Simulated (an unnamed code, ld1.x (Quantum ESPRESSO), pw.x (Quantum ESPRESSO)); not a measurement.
## rubidium: does the TM potential hold in the solid?

rubidium (Rb), norm-conserving Troullier–Martins (Kleinman–Bylander form), made with ld1.x (Quantum ESPRESSO) 7.5 (PBE, scalar-relativistic). Core [Kr], reference 5s0.75 5p0.25. Waves: 5s (bound): rc 4.20 bohr; 5p (bound): rc 3.45 bohr; 4d channel at 0.1 Ry: rc 3.45 bohr. Local part: all-electron potential smoothed inside 3.10 bohr (lloc = -1). Core correction: none.

Crystal test: diamond Rb in pw.x 7.5, no spin, 8³ k-points, Fermi–Dirac smearing 0.01 Ry, cutoffs 35/140 Ry. The lattice is a test structure that the element need not adopt, and mesh and smearing are coarse.

pw.x input:

```
&control
  calculation='scf', prefix='x', pseudo_dir='./', outdir='./tmp', tstress=.true., disk_io='low'
/
&system
  ibrav=0, nat=2, ntyp=1, ecutwfc=35, ecutrho=140, nbnd=8,
  occupations='smearing', smearing='fd', degauss=0.01
/
&electrons
  conv_thr=1e-09, mixing_beta=0.4, electron_maxstep=70
/
ATOMIC_SPECIES
Rb 1.0 Rb.UPF
CELL_PARAMETERS angstrom
  0.00000000 5.21356174 5.21356174
  5.21356174 0.00000000 5.21356174
  5.21356174 5.21356174 0.00000000
ATOMIC_POSITIONS crystal
Rb 0.0000 0.0000 0.0000
Rb 0.2500 0.2500 0.2500
K_POINTS automatic
8 8 8 0 0 0
```

```bash
pw.x < Rb.scf.in > Rb.scf.out
```

Task: How does the run end?

Result: It converges; the pressure is -0.02 GPa against -0.00 GPa from all-electron LAPW. This is a poor potential for the solid. Atomic configuration tests: 1 of 3 tests not solved or not reliable. The logarithmic derivative shows an extra or strongly shifted pseudo pole above the reference energy (s near 0.05 Ry, p near 1.78 Ry). The log shows:

```
     c_bands:  1 eigenvalues not converged
     c_bands:  5 eigenvalues not converged
     [... 19 repeated lines left out ...]
     total energy              =      -0.67892570 Ry
     estimated scf accuracy    <       0.00026471 Ry
     iteration #  2     ecut=    35.00 Ry     beta= 0.40
     [... 1 repeated lines left out ...]
     total energy              =      -0.67939917 Ry
     estimated scf accuracy    <       0.00011890 Ry
     iteration #  3     ecut=    35.00 Ry     beta= 0.40
     total energy              =      -0.67964923 Ry
     estimated scf accuracy    <       0.00000187 Ry
     iteration #  4     ecut=    35.00 Ry     beta= 0.40
     total energy              =      -0.67970057 Ry
     estimated scf accuracy    <       0.00000604 Ry
     iteration #  5     ecut=    35.00 Ry     beta= 0.40
     total energy              =      -0.67971171 Ry
     estimated scf accuracy    <       0.00000157 Ry
     iteration #  6     ecut=    35.00 Ry     beta= 0.40
     total energy              =      -0.67971276 Ry
     estimated scf accuracy    <       0.00000024 Ry
     iteration #  7     ecut=    35.00 Ry     beta= 0.40
     total energy              =      -0.67971296 Ry
     estimated scf accuracy    <       0.00000011 Ry
     iteration #  8     ecut=    35.00 Ry     beta= 0.40
     total energy              =      -0.67971309 Ry
     estimated scf accuracy    <          2.0E-09 Ry
     iteration #  9     ecut=    35.00 Ry     beta= 0.40
     the Fermi energy is    -1.0226 ev
!    total energy              =      -0.67971309 Ry
     estimated scf accuracy    <          3.0E-10 Ry
     smearing contrib. (-TS)   =      -0.00744966 Ry
     The total energy is F=E-TS. E is the sum of the following terms:
     one-electron contribution =       0.28054000 Ry
     hartree contribution      =       0.01080419 Ry
     xc contribution           =      -0.41684688 Ry
     ewald contribution        =      -0.54676074 Ry
     convergence has been achieved in   9 iterations
          total   stress  (Ry/bohr**3)                   (kbar)     P=       -0.17
```

Time and hardware: one of the runs behind this took 1.1 s (wall time) on one thread of Arm Neoverse V2. The host was shared with other jobs, which can slow a run.
